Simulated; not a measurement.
Below is a relaxed structure of HfTi₂O₆. The cell was found from a structure generator's guess, not taken from experiment.

All numbers below come from DFT PBE, scalar-relativistic, plane waves, PAW. Cutoff 420 eV, Γ-centred mesh, Gaussian smearing, no spin polarisation.

```
Hf Ti O
1.0
     5.17689   -2.90492    0.00000
     5.17689    2.90492    0.00000
    -0.01048    0.00000    6.47620
Hf Ti O
1 2 6
Cartesian
  5.1716 0.0078 3.2381
  7.7640 1.4490 1.0516
  2.5793 1.4490 5.4246
  8.0916 -0.0144 0.0152
  6.3250 1.1080 2.1067
  6.3205 -1.0941 4.3721
  4.0183 1.1080 4.3695
  4.0228 -1.0941 2.1041
  2.2517 -0.0144 6.4610
```

The zero of energy is the elements' standard structures at the same level (O₂ as a molecule); no fitted shifts are applied.

Problem. What space group does it have?

Solution. C2 (No. 5). Conventional cell: a = 10.354 Å, b = 5.810 Å, c = 6.476 Å, β = 90.1°. Around Hf lie 4 O at 1.95 Å and 4 Ti at 3.68–3.69 Å; around Ti lie 4 O at 1.82 Å, 2 Ti at 3.59 Å and 2 Hf at 3.68–3.69 Å; around O on its first site lie 2 Ti at 1.82 Å; O on its second site has 1 Ti at 1.82 Å and 1 Hf at 1.95 Å; 1 more site not described.

Problem. What is its formation energy per atom?

Solution. −3.081 eV/atom. Whether it is stable depends on the other phases of the system, which aren't compared here.

Problem. Is it a metal?

Solution. No, the gap on the 6×6×4 mesh is 3.71 eV.

The last run used a 6×6×4 mesh (in the run's order of axes) for its 9-atom cell and Gaussian smearing of 0.02 eV. Spin–orbit coupling, which can matter for Hf, is left out. Kohn–Sham gaps at this level usually fall short of measured ones. Symmetry constrained the relaxation, so the result can be a saddle point.

Wall times with 9 atoms in the input, where recorded: PBE single point, 32 s; PBE cell relaxation (2 runs), 3.8 to 11 min each. They ran on 4 threads of Arm Neoverse V1. Launch command: `dft run input.yaml --threads 4 --pin off --max-ram 8192MiB --backend cpu --events-out ev --progress --plain --runs-dir out`. The times give a sense of scale, and aren't a controlled comparison. The hosts were shared, and the program was a development build.
